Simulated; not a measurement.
The cell is a 12-atom cell of SiGeO4 built on tetragonal HfO2 (relaxed group P2_1/m) (no longer in that coordination); cell and atoms were relaxed with r2SCAN. The symmetry is P2_1/m (No. 11, monoclinic); a = 5.923 Å, b = 3.649 Å, c = 5.984 Å, β = 104.2° in the conventional setting, 10.45 Å³ an atom. Around Si lie 5 O at 1.64–1.86 Å; around O lie 1 Si at 1.64 Å and 1 Ge at 1.75 Å; around O lie 1 Ge at 1.85 Å and 2 Si at 1.86 Å; around Ge lie 5 O at 1.75–1.89 Å; around O lie 1 Si at 1.64 Å and 1 Ge at 1.76 Å; around O lie 1 Si at 1.72 Å and 2 Ge at 1.89 Å.

```
Si O Ge
1.0
     5.94634    0.00000    0.66819
     0.00000    3.64920    0.00000
     0.80075    0.00000    5.86828
Si O Ge
2 8 2
Cartesian
  1.3080 0.9123 1.3152
  5.4391 2.7369 5.2212
  2.7078 0.9123 5.6615
  4.0393 2.7369 0.8750
  0.9536 2.7369 1.3679
  5.7935 0.9123 5.1685
  2.3162 0.9123 2.6119
  4.4309 2.7369 3.9246
  1.1955 2.7369 4.3056
  5.5516 0.9123 2.2309
  1.6783 0.9123 4.2482
  5.0688 2.7369 2.2883
```

3 runs of a PAW code on this cell differ in the functional (and in the settings that go with it). Levels are in eV from each run's valence top; v1 is the last filled band, c1 the first empty one.

Run A, mean stress +8.1 GPa (compression positive):
```tsv
point	v2	v1	c1	c2
Γ	-0.05	0.00	3.61	5.56
Z	-0.18	-0.18	5.59	5.59
D	-0.18	-0.18	5.73	5.73
```

Run B, mean stress -0.6 GPa (compression positive):
```tsv
point	v2	v1	c1	c2
Γ	-0.12	0.00	6.25	8.40
Z	-0.27	-0.27	8.39	8.39
D	-0.27	-0.27	8.55	8.55
```

Run C, mean stress -0.5 GPa (compression positive):
```tsv
point	v2	v1	c1	c2
Γ	-0.11	0.00	5.51	7.63
Z	-0.26	-0.26	7.62	7.62
D	-0.26	-0.26	7.78	7.78
```

Problem. Match the runs to PBE, HSE06, PBE0.

Solution. A is PBE, B is PBE0, C is HSE06. In order of the gap: PBE 3.61, HSE06 5.51, PBE0 6.25 eV.

All values are calculated for a non-magnetic cell, which may be hypothetical.

Spin-orbit coupling is left out.

The program warns that its thresholds are loose for a hybrid's stress.

The meshes of the hybrids are coarse, so their gaps aren't converged to the digits shown.

Wall times with 12 atoms in the input: PBE band structure, 7.8 s; r2SCAN relaxation, 25 s; PBE0 single point, 50 s; HSE06 single point, 62 s; PBE relaxation, 2.1 min. They ran on one NVIDIA H100 GPU, with 2 threads of AMD EPYC 7R13 (Zen 3). This isn't a like-for-like benchmark. The hosts were shared, so the times are rough. The program was a development build.
